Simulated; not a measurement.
**CuSe₂: settings compared**

Input:

```yaml
crystal:
  lattice:
    - [3.145584, 0.0, 0.0]
    - [0.0, 3.145584, 0.0]
    - [0.0, 0.0, 6.490129]
  atoms:
    - { symbol: Se, position: [0.5, 0.5, 0.295] }
    - { symbol: Se, position: [0.5, 0.5, 0.705] }
    - { symbol: Cu, position: [0.0, 0.0, 0.0] }
  symmetry: { tolerance: 0.0003 }
kpoints:
  mp_grid: { grid: [6, 6, 3], shift: [0, 0, 0] }
magnetization:
  spin_polarized: false
scf:
  occupations: { method: cold, width: 0.0979 }
hamiltonian:
  pseudopotentials: { kind: paw }
  xc: pbe
basis:
  ecutwfc: 420
output:
  forces: true
  stress: true
  eigenvalues: true
```

The command:

```bash
dft run input.yaml --threads 1 --pin off --max-ram 2560MiB --backend cpu --events-out ev --progress --plain --runs-dir out
```

Origin of the cell: a known structure type with other elements, at an estimated volume, so it need not be a known compound.

Output of this run (shortened):

```
Pseudopotentials: kind: paw
Pseudopotential: Se, paw, valence charge 16, recommended cutoff 420 eV (normal), Se.paw
Pseudopotential: Cu, paw, valence charge 19, recommended cutoff 420 eV (normal), Cu.paw
Functional definition: PBE
  exchange = pbe_x(kappa = kappa, mu = beta*pi^2/3)
  correlation = pbe_c(beta = beta)
Crystal: 3 atoms, lattice volume = 64.218 Å³
Basis set: ecut = 420 eV, 1253 PW (Γ), exchange–correlation on 48×48×90 points (8 copies of the dense FFT grid, shifted against one another)
Bands: 31, of which v1, the nominal top of the filled ones, is band 26 counted from 1 (25 counted from 0)
Symmetry: 16 space group operations
Space group: P4/mmm (ITA 123), of the structure as read, at distance tolerance 1.2e-3 Å
k-points: 20 of 108
[… 4 lines left out …]
Initial density: superposition of atomic densities (neutral atoms: chi_scale 0, normalization atom), corrected by the library's trained network
Functional: x = pbe(κ = 0.804, μ = 0.219515), c = pbe(β = 0.066725)
SCF iter   1: F=—  HF=-17562.142712 eV  Δρ=3.45e-3  dr2=4.33e-3
SCF iter   2: F=—  HF=-17562.142714 eV  S|Δr|=    0.00e0  Δρ=1.42e-3  dr2=4.86e-3  defer=4
SCF iter   3: F=—  HF=-17562.141776 eV  S|Δr|=    0.00e0  Δρ=1.40e-3  dr2=1.11e-3  defer=5
SCF iter   4: F=—  HF=-17562.141503 eV  S|Δr|=    0.00e0  Δρ=4.16e-4  dr2=9.94e-5  defer=5
SCF iter   5: F=—  HF=-17562.141506 eV  S|Δr|=    0.00e0  Δρ=8.88e-5  dr2=3.76e-6  defer=5
SCF iter   6: F=—  HF=-17562.141507 eV  S|Δr|=    0.00e0  Δρ=2.67e-5  dr2=3.41e-7  defer=5
SCF iter   7: F=-17562.141507 eV  HF=-17562.141507 eV  S|Δr|=    0.00e0  Δρ=4.54e-6  dr2=4.62e-9
SCF 1 converged in 7 iterations: F = -17562.141507 eV  dr2 = 4.62e-9
SCF converged after 7 iterations
Stability not checked: this state was not tested for a lower state beside it, because cold or Methfessel-Paxton smearing, or corrected tetrahedra, fill the levels in a way that the test cannot read (fill_not_monotonic; […]
Free energy (F): -17562.141507 eV
Harris-Foulkes:  -17562.141507 eV  (|F-HF|=1.71e-8)
Internal energy: -17562.143446 eV  (E = F + TS)
E sigma→0 (E₀):  -17562.142153 eV
Entropy (-TS):   0.001939 eV (0.646 meV/atom)
Fermi energy:    9.502062 eV
--- Per-component energies (eV) ---
  E_band       = -1226.915763
  E_kinetic    = 529.312611
  E_local      = -9821.509044  (includes V_loc(G=0)·N_el)
  E_nonlocal   = -785.414560
  E_hartree    = 4597.232791
  E_xc         = -292.459226
  E_vxc        = -304.476703  (∫ρ·V_xc dr)
  E_paw        = -5498.855025  (= ΣΔE_a)
  E_vpaw       = -39.294431  (= ΣTr[D̂ρ^β])
  E_aug_tail   = -0.000951  (compensation charges beyond the density's cutoff)
  E_ewald      = -6290.450041
  E_smearing   = 0.001939  (= −TS)
  Σ components = -17562.141507   (vs F -17562.141507, Δ=0.00e0)
--- Forces (eV/Å), atoms counted from 1 ---
  atom   1  Se     0.000000     0.000000    -0.892406
  atom   2  Se     0.000000     0.000000     0.892406
  atom   3  Cu    -0.000000     0.000000     0.000000
  max |Σ_I F_I| component: 1.11e-16 eV/Å
--- Stress (GPa, compression-positive) ---
       -5.673224       0.000000       0.000000
        0.000000      -5.673224       0.000000
        0.000000       0.000000      -6.146042
  P = ⅓ Tr σ = -5.8308 GPa (-58.308 kbar)
```

The same input was run again with these changes:

1. `crystal.symmetry` { tolerance: 0.0003 } → { detect: false }; `scf.initial_density.chi_scale` default → 0.0
2. `scf.occupations.width` 0.0979 → default; `scf.occupations.method` cold → tetrahedron
3. `scf.initial_density.chi_scale` default → 0.1
4. `hamiltonian.hubbard` default → { sites: [{ species: Cu, l: d, u_eff: 5.0 }], double_counting: amf }; `scf.eigensolver.kind` default → davidson; `basis.xc_grid` default → 1

```
 run        end  SCF iterations  P (GPa)  max force component (eV/Å)  moment (μB)  ΔE(σ→0) (meV/atom)
base  converged               7    -5.83                       0.892            –                   0
   1  converged              10    -5.83                       0.892            –                0.00
   2  converged               9    -5.66                       0.664            –               13.75
   3  converged              11    -5.83                       0.892            –                0.00
   4  converged              14    -5.83                       0.904            –                   –
```

Energies are compared only where functional, datasets, charge and starting cell are the same.

Caveats of the base run: no moments, though an odd count or open d shells may carry them; the k mesh is coarse if the cell is a metal.

Run 2: forces and stress under tetrahedra may miss the slope of the energy.

The base run ran for 2.3 s on 1 thread of Arm Neoverse V1 (shared host), peak memory 0.34 GiB, from the program's own first density.
